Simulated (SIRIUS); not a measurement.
# SnS (Cmmm) in SIRIUS: reference runs

Aim: a first look at SnS with PBE, on the cell as given.

All numbers are computed with SIRIUS 7.10.0; they aren't measurements. Logs are shortened: lines on timing, memory, paths and dates and some standing lists are left out, and cuts for length are marked. The log counts tension as positive stress, the text compression.

## 1. The crystal as given

Symmetry: Cmmm, No. 65, orthorhombic system. Conventional cell: a = 4.570 Å, b = 5.519 Å, c = 3.614 Å, α = 90.00°, β = 90.00°, γ = 90.00°. Sn (site symmetry mmm) has 8 S at 2.91 to 3.30 Å as nearest neighbours. Around S (site symmetry mmm) lie 8 Sn at 2.91 to 3.30 Å.

The cell was built by a generator and needn't be a form met in nature.

## 2. Single point, PBE

Input file sirius.json:

```json
{
  "control": {
    "processing_unit": "cpu",
    "verbosity": 2,
    "num_bands_to_print": 17,
    "print_forces": true,
    "print_stress": true
  },
  "parameters": {
    "electronic_structure_method": "pseudopotential",
    "xc_functionals": ["XC_GGA_X_PBE", "XC_GGA_C_PBE"],
    "gk_cutoff": 8.5,
    "pw_cutoff": 17.0,
    "ngridk": [8, 8, 7],
    "shiftk": [0, 0, 0],
    "smearing": "fermi_dirac",
    "smearing_width": 0.0018374661,
    "num_bands": 17,
    "num_mag_dims": 0,
    "num_dft_iter": 100,
    "energy_tol": 1e-08,
    "density_tol": 1e-06
  },
  "iterative_solver": {
    "type": "davidson",
    "min_tolerance": 1e-09,
    "tolerance_scale": [0.1, 0.25]
  },
  "mixer": {
    "type": "anderson",
    "beta": 0.7,
    "max_history": 8
  },
  "settings": {
    "tol_ne": 1e-10,
    "pseudo_grid_cutoff": 6.5
  },
  "unit_cell": {
    "lattice_vectors": [
      [4.318458831779, -5.214737035427, 0.0],
      [4.318458831779, 5.214737035427, 0.0],
      [0.0, 0.0, 6.829016680128]
    ],
    "atom_coordinate_units": "lattice",
    "atom_types": ["Sn", "S"],
    "atom_files": {
      "S": "S.json",
      "Sn": "Sn.json"
    },
    "atoms": {
      "Sn": [
        [0.0, 0.0, 0.0]
      ],
      "S": [
        [0.5, 0.5, 0.5]
      ]
    }
  }
}
```

Potentials or basis: PseudoDojo 0.4.1 PBE standard (scalar relativistic).

Command:

```console
> upf_to_json S.upf
> upf_to_json Sn.upf
> OMP_NUM_THREADS=1 sirius.scf --input=sirius.json --output=out.json --task=0
```

The program printed:

```text
[info] SIRIUS version : 7.10.0
[info] number of MPI ranks           : 1
[info] MPI grid                      : 1 1
[info] maximum number of OMP threads : 1
[fft] FFT context for density and potential
[fft] =====================================
[fft]   comm size                             : 1
[fft]   plane wave cutoff                     : 17
[fft]   grid size                             : 40 40 40   total : 64000
[fft]   grid limits                           : -19 20   -19 20   -19 20
[fft]   number of G-vectors within the cutoff : 12746
[fft]   local number of G-vectors             : 12746
[fft]   number of G-shells                    : 3515
[fft] FFT context for coarse grid
[fft] =====================================
[fft]   comm size                             : 1
[fft]   plane wave cutoff                     : 17
[fft]   grid size                             : 40 40 40   total : 64000
[fft]   grid limits                           : -19 20   -19 20   -19 20
[fft]   number of G-vectors within the cutoff : 12746
[fft]   local number of G-vectors             : 12746
[fft]   number of G-shells                    : 3515
[unit cell] lattice vectors
[unit cell]   a1 :       4.3184588318     -5.2147370354      0.0000000000
[unit cell]   a2 :       4.3184588318      5.2147370354      0.0000000000
[unit cell]   a3 :       0.0000000000      0.0000000000      6.8290166801
[unit cell] reciprocal lattice vectors
[unit cell]   b1 :       0.7274800516     -0.6024450768      0.0000000000
[unit cell]   b2 :       0.7274800516      0.6024450768     -0.0000000000
[unit cell]   b3 :      -0.0000000000      0.0000000000      0.9200717470
[unit cell] unit cell volume :       307.57381964 [a.u.^3]
[unit cell] 1/sqrt(omega)    :         0.05701975
[unit cell] MT volume        :         0.00000000 ( 0.00%)
[unit cell] IT volume        :       307.57381964 (100.00%)
[unit cell] number of atom types : 2
[unit cell] type id : 0 symbol : Sn mt_radius :  16.270000 num_atoms : 1
[unit cell] type id : 1 symbol :  S mt_radius :  11.450000 num_atoms : 1
[unit cell] total number of atoms : 2
[unit cell] number of symmetry classes : 2
[unit cell] number of PAW atoms : 0
[unit cell] atom id  type id  class id             position                      vector_field
[unit cell] ------------------------------------------------------------------------------------------
[unit cell]      0        0        0      0.00000   0.00000   0.00000      0.00000   0.00000   0.00000
[unit cell]      1        1        1      0.50000   0.50000   0.50000      0.00000   0.00000   0.00000
[unit cell] atom id         position (Cartesian, a.u.)
[unit cell] ---------------------------------------------
[unit cell]      0       0.000000    0.000000    0.000000
[unit cell]      1       4.318459    0.000000    3.414508
[unit cell] class id : 0 atom id : 0
[unit cell] class id : 1 atom id : 1
[unit cell] minimum bond length:     5.505266
[unit cell] total number of pseudo wave-functions: 13
[sym] space group number   : 65
[sym] international symbol : Cmmm
[sym] Hall symbol          : -C 2 2
[sym] space group transformation matrix :
[sym]   0.5000  0.5000  0.0000
[sym]  -0.5000  0.5000  0.0000
[sym]   0.0000  0.0000  1.0000
[sym] space group origin shift :
[sym]   0.0000  0.0000  0.0000
[sym] number of space group operations  : 8
[sym] number of magnetic group operations : 8
[sym] metric tensor error: 0.0000e+00
[sym] rotation matrix error: 9.7088e-18
[sym] symmetry operations
[... list of symmetry operations ...]
[atom type] label          : Sn
[atom type] --------------------------------------------------------------------------------
[... 266 lines left out ...]
[find] bands are converged : false
[find] iterative solver converged : false
[find] +------------------------------+
[find] | SCF iteration  10 out of 100|
[find] +------------------------------+
[diagonalize] iterative solver tolerance (occupied, empty): 2.24809e-09 2.24809e-09
[diagonalize] average number of iterations: 4.28571
[diagonalize] Lowest band energies
[diagonalize] ik:    0   -0.452194   -0.452084   -0.449066   -0.448406   -0.447605   -0.158608    0.143137    0.244424    0.257652    0.299025    0.508477    0.524364    0.526730    0.575259    0.607701    0.715718    0.761889
[diagonalize] ik:    1   -0.452179   -0.451707   -0.449138   -0.448479   -0.447663   -0.153954    0.125199    0.257161    0.262577    0.294402    0.483719    0.516782    0.557062    0.563999    0.600446    0.733288    0.774920
[diagonalize] ik:    2   -0.452210   -0.450740   -0.449340   -0.448645   -0.447776   -0.141106    0.086738    0.276050    0.284984    0.290079    0.436027    0.517174    0.522857    0.555007    0.661518    0.744536    0.789543
[diagonalize] ik:    3   -0.452258   -0.449774   -0.449574   -0.448792   -0.447854   -0.124699    0.049403    0.292964    0.293242    0.316919    0.393413    0.478762    0.489365    0.579100    0.695598    0.756626    0.786042
[diagonalize] ik:    4   -0.452282   -0.449679   -0.449382   -0.448840   -0.447879   -0.116082    0.032991    0.297184    0.301690    0.337338    0.370837    0.462110    0.469886    0.608708    0.654470    0.786236    0.813184
[diagonalize] ...
[diagonalize] ik:   79   -0.450409   -0.450202   -0.449928   -0.448966   -0.447844   -0.100902    0.074012    0.235932    0.254995    0.307861    0.383591    0.400244    0.450298    0.648539    0.690636    0.700794    0.810691
[diagonalize] ik:   80   -0.450774   -0.450506   -0.449451   -0.448498   -0.447463   -0.080941    0.146316    0.192972    0.212789    0.225824    0.315354    0.390735    0.456109    0.737198    0.775409    0.803941    0.884623
[diagonalize] ik:   81   -0.450881   -0.450655   -0.449353   -0.448192   -0.447411   -0.081044    0.144475    0.205404    0.225533    0.250372    0.315062    0.346715    0.393311    0.743927    0.785629    0.838616    0.897163
[diagonalize] ik:   82   -0.450805   -0.450566   -0.449242   -0.448463   -0.447548   -0.085785    0.119799    0.221218    0.236451    0.276617    0.336900    0.351326    0.368877    0.718253    0.769128    0.789603    0.887387
[diagonalize] ik:   83   -0.450955   -0.450778   -0.449357   -0.447851   -0.447376   -0.079259    0.155430    0.213895    0.229587    0.264709    0.298408    0.332889    0.340011    0.783433    0.799199    0.879468    0.903861
[find] Charges and magnetic moments
[find] --------------------------------------------------------------------------------
[find] total charge          : 20.000000
[find] Energy
[find] --------------------------------------------------------------------------------
[find] valence_eval_sum               :      -3.00571060
[find] <rho|V^{XC}>                   :     -15.57680757
[find] <rho|E^{XC}>                   :     -25.19283698
[find] <mag|B^{XC}>                   :       0.00000000
[find] <rho|V^{H}>                    :      37.26106976
[find] one-electron contribution      :     -24.68997279 (Ha),     -49.37994557 (Ry)
[find] hartree contribution           :      18.63053488
[find] xc contribution                :     -25.19283698
[find] ewald contribution             :     -58.60261339
[find] PAW contribution               :       0.00000000
[find] smearing (-TS)                 :      -0.00018399
[find] SCF correction                 :       0.00000315
[find] Total energy                   :     -89.85488513 (Ha),    -179.70977026 (Ry)
[find] Free energy (E-TS)             :     -89.85506912 (Ha),    -179.71013824 (Ry)
[find] band gap (eV)                  :       0.00000000
[find] Efermi                         :       0.34298193
[find] iteration : 10, RMS : 2.373355830964e-07, energy difference : -6.236859917408e-09
[find] Hartree energy of density residual : 1.683659079086e-11
[find] bands are converged : false
[find] iterative solver converged : true
[find] converged after 11 SCF iterations!
[find] Charges and magnetic moments
[find] --------------------------------------------------------------------------------
[find] total charge          : 20.000000
[find] Energy
[find] --------------------------------------------------------------------------------
[find] valence_eval_sum               :      -3.00571060
[find] <rho|V^{XC}>                   :     -15.57680757
[find] <rho|E^{XC}>                   :     -25.19283698
[find] <mag|B^{XC}>                   :       0.00000000
[find] <rho|V^{H}>                    :      37.26106976
[find] one-electron contribution      :     -24.68997279 (Ha),     -49.37994557 (Ry)
[find] hartree contribution           :      18.63053488
[find] xc contribution                :     -25.19283698
[find] ewald contribution             :     -58.60261339
[find] PAW contribution               :       0.00000000
[find] smearing (-TS)                 :      -0.00018399
[find] SCF correction                 :       0.00000315
[find] Total energy                   :     -89.85488513 (Ha),    -179.70977026 (Ry)
[find] Free energy (E-TS)             :     -89.85506912 (Ha),    -179.71013824 (Ry)
[find] band gap (eV)                  :       0.00000000
[find] Efermi                         :       0.34298193
[ground_state] === stress tensor components [kbar] ===
[ground_state] === stress_kin ===
[ground_state] -32387.793154   -0.000000    0.000000
[ground_state]    -0.000000-32469.212507    0.000000
[ground_state]     0.000000    0.000000-32422.800315
[ground_state] === stress_har ===
[ground_state] -6509.314989   -0.000000    0.000000
[ground_state]    -0.000000-5262.330329    0.000000
[ground_state]     0.000000    0.000000-6049.415948
[ground_state] === stress_ewald ===
[ground_state] 17419.365401    0.000000    0.000000
[ground_state]     0.00000020217.544901    0.000000
[ground_state]     0.000000    0.00000018419.492290
[ground_state] === stress_vloc ===
[ground_state]  1168.389812   -0.000000    0.000000
[ground_state]    -0.000000-2812.988627    0.000000
[ground_state]     0.000000    0.000000 -258.195603
[ground_state] === stress_xc ===
[ground_state] -8941.488542   -0.000000    0.000000
[ground_state]    -0.000000-8932.679300    0.000000
[ground_state]     0.000000    0.000000-8938.509614
[ground_state] === stress_core ===
[ground_state] 14037.119105    0.000000    0.000000
[ground_state]     0.00000014037.337144    0.000000
[ground_state]     0.000000    0.00000014037.474888
[ground_state] === stress_nonloc ===
[ground_state] 15206.915274    0.000000    0.000000
[ground_state]     0.00000015221.199091    0.000000
[ground_state]     0.000000    0.00000015207.684381
[ground_state] === stress_us_nl ===
[ground_state] 15206.915274    0.000000    0.000000
[ground_state]     0.00000015221.199091    0.000000
[ground_state]     0.000000    0.00000015207.684381
[ground_state] === stress_total ===
[ground_state]    -6.807093    0.000000    0.000000
[ground_state]     0.000000   -1.129627    0.000000
[ground_state]     0.000000    0.000000   -4.269921
[ground_state] ==== total Forces in Ha/bohr =====
[ground_state] atom:    0, force:       0.0000000      0.0000000      0.0000000
[ground_state] atom:    1, force:       0.0000000      0.0000000      0.0000000
[ground_state] ==== ultrasoft contribution from Qij =====
[ground_state] atom:    0, force:       0.0000000      0.0000000      0.0000000
[ground_state] atom:    1, force:       0.0000000      0.0000000      0.0000000
[ground_state] ==== non-local contribution from Beta-projector =====
[ground_state] atom:    0, force:       0.0000000      0.0000000      0.0000000
[ground_state] atom:    1, force:       0.0000000      0.0000000      0.0000000
[ground_state] ==== contribution from local potential =====
[ground_state] atom:    0, force:       0.0000000      0.0000000      0.0000000
[ground_state] atom:    1, force:       0.0000000      0.0000000      0.0000000
[ground_state] ==== contribution from core density =====
[ground_state] atom:    0, force:       0.0000000      0.0000000      0.0000000
[ground_state] atom:    1, force:       0.0000000      0.0000000      0.0000000
[ground_state] ==== Ewald forces from ions =====
[ground_state] atom:    0, force:       0.0000000      0.0000000      0.0000000
[ground_state] atom:    1, force:       0.0000000      0.0000000      0.0000000
[~DFT_ground_state] local op. applied: 39745
[~DFT_ground_state] evp. work count: 9663.32
[~DFT_ground_state] number of iterative solver steps: 3774
```

Wall time 75 s (1 thread of Arm Neoverse V2, shared host); peak memory 0.66 GiB.

What came out:

```
Free energy            : -2445.0810 eV
Pressure               : 0.4 GPa
Band gap on the k mesh : none (metal or under the smearing width)
```

Stress tensor (GPa, compression positive):
```
0.68 0.00 0.00
0.00 0.11 0.00
0.00 0.00 0.43
```
